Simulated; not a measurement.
Computed with DFT PBE, scalar-relativistic, plane waves, PAW. All cells share a 420 eV cutoff and Γ-centred k meshes spaced at most about 0.3 Å⁻¹ (about 0.25 or finer for metals, 2π included). No spin polarisation.

Temperature and zero-point effects are left out.

Two forms of Zn₃CdO were relaxed alike.

A.

```cif
data_structure
_symmetry_space_group_name_H-M 'Pm-3m'
_symmetry_Int_Tables_number 221
_cell_length_a 4.3003
_cell_length_b 4.3003
_cell_length_c 4.3003
_cell_angle_alpha 90.000
_cell_angle_beta 90.000
_cell_angle_gamma 90.000
_cell_volume 79.52
loop_
_atom_site_label
_atom_site_type_symbol
_atom_site_symmetry_multiplicity
_atom_site_Wyckoff_symbol
_atom_site_fract_x
_atom_site_fract_y
_atom_site_fract_z
_atom_site_occupancy
Zn1 Zn 3 c 0.50000 0.00000 0.50000 1
Cd1 Cd 1 a 0.00000 0.00000 0.00000 1
O1 O 1 b 0.50000 0.50000 0.50000 1
```

B.

```cif
data_structure
_symmetry_space_group_name_H-M 'R3m:H'
_symmetry_Int_Tables_number 160
_cell_length_a 5.9033
_cell_length_b 5.9033
_cell_length_c 8.0805
_cell_angle_alpha 90.000
_cell_angle_beta 90.000
_cell_angle_gamma 120.000
_cell_volume 243.87
loop_
_atom_site_label
_atom_site_type_symbol
_atom_site_symmetry_multiplicity
_atom_site_Wyckoff_symbol
_atom_site_fract_x
_atom_site_fract_y
_atom_site_fract_z
_atom_site_occupancy
Zn1 Zn 9 b 0.95737 0.47868 0.29203 1
Cd1 Cd 3 a 0.33333 0.66667 0.94318 1
O1 O 3 a 0.33333 0.66667 0.24125 1
```

**Question.** Which is lower in energy, and by how much?

**Answer.** B is lower, by 234 meV/atom. A has the antiperovskite type, space group Pm-3m (No. 221), 15.9 Å³/atom and no gap on its mesh; B has space group R3m (No. 160), 16.3 Å³/atom and no gap. Counting Cd or Zn atoms around O (for each partner element, those within 1.25 times its shortest distance or 1.15 times the sum of covalent radii, where it is the nearest in units of that sum or under 1.3), A has O 6 and B has O 4. Both come from invented guesses.

Cells relaxed within their symmetry can be saddle points.
